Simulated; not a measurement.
All numbers below come from an electronic-structure code, DFT PBE, scalar-relativistic, plane waves, PAW. All cells share a 420 eV cutoff and Γ-centred k meshes spaced at most about 0.3 Å⁻¹ (about 0.25 or finer for metals, 2π included). No spin polarisation.

Temperature and zero-point effects are left out.

Compare these two cells of In3B2H3, each relaxed at this level.

1.

```xyz
8
Lattice="2.8915 -4.6954 0.0000 2.8915 4.6954 0.0000 0.0000 0.0000 4.8619" Properties=species:S:1:pos:R:3 pbc="T T T"
In    2.8915   -3.1062    2.4309
In    2.8915    3.1062    2.4309
In    2.8915    0.0000    0.0000
B     0.7568    0.0000    0.0000
B     5.0263    0.0000    0.0000
H     1.8812    0.0000    2.4309
H     3.9019    0.0000    2.4309
H     2.8915    0.0000    2.4309
```

2.

```xyz
8
Lattice="2.2817 -2.7080 0.0000 2.2817 2.7080 0.0000 0.0000 0.0000 9.3355" Properties=species:S:1:pos:R:3 pbc="T T T"
In    0.0000    0.0000    7.0648
In    0.0000    0.0000    2.2707
In    2.2817    0.0000    0.0000
B     3.0879    0.0000    4.6678
B     1.4755    0.0000    4.6678
H     1.1408   -1.3540    4.6678
H     1.1408    1.3540    4.6678
H     0.0000    0.0000    4.6678
```

Question: Which would you expect to be lower, and how large is the difference?

Answer: Cell 2 is lower, by 208 meV/atom. Cell 1 has space group Cmmm (No. 65), 16.5 Å³/atom and no gap on its mesh; cell 2 has space group Cmmm (No. 65), 14.4 Å³/atom and no gap. The shortest distance is 1.01 Å (H–H) in cell 1 and 1.39 Å (B–H) in cell 2. Cell 1 and cell 2 both hold B–B pairs. The denser one is the lower, and pressure would at first widen the difference. Even the lower one lies +0.50 eV/atom against the reference forms of the elements (uncorrected), so neither is stable at this level. In cell 1, around In on a site of symmetry m2m lie 2 H at 2.46 Å; around B lie 1 B at 1.51 Å and 1 In at 2.13 Å; H on a site of symmetry 2mm has 1 H at 1.01 Å, 1 H at 2.02 Å, 2 In at 2.46 Å and 2 In at 2.63 Å; 2 more sites not described. In cell 2, In on a site of symmetry mm2 has 1 H at 2.40 Å, 2 B at 2.81 Å, 4 H at 2.98 Å, 2 In at 3.22 Å and 6 In at 3.53–3.54 Å; around B lie 3 H at 1.39–1.48 Å and 1 B at 1.61 Å; around H on a site of symmetry 2/m lie 2 B at 1.39 Å and 2 H at 1.77 Å; 2 more sites not described. Both come from invented guesses. The lowest form computed isn't among them: it has space group P1 (No. 1), 15.6 Å³/atom and lies 0.35 eV/atom below the best shown.

With hydrogen, zero-point motion can shift such differences by 10 meV/atom or more. Cells relaxed within their symmetry can be saddle points. Some candidate types were left out of the draw beforehand, so a known form may be missing.
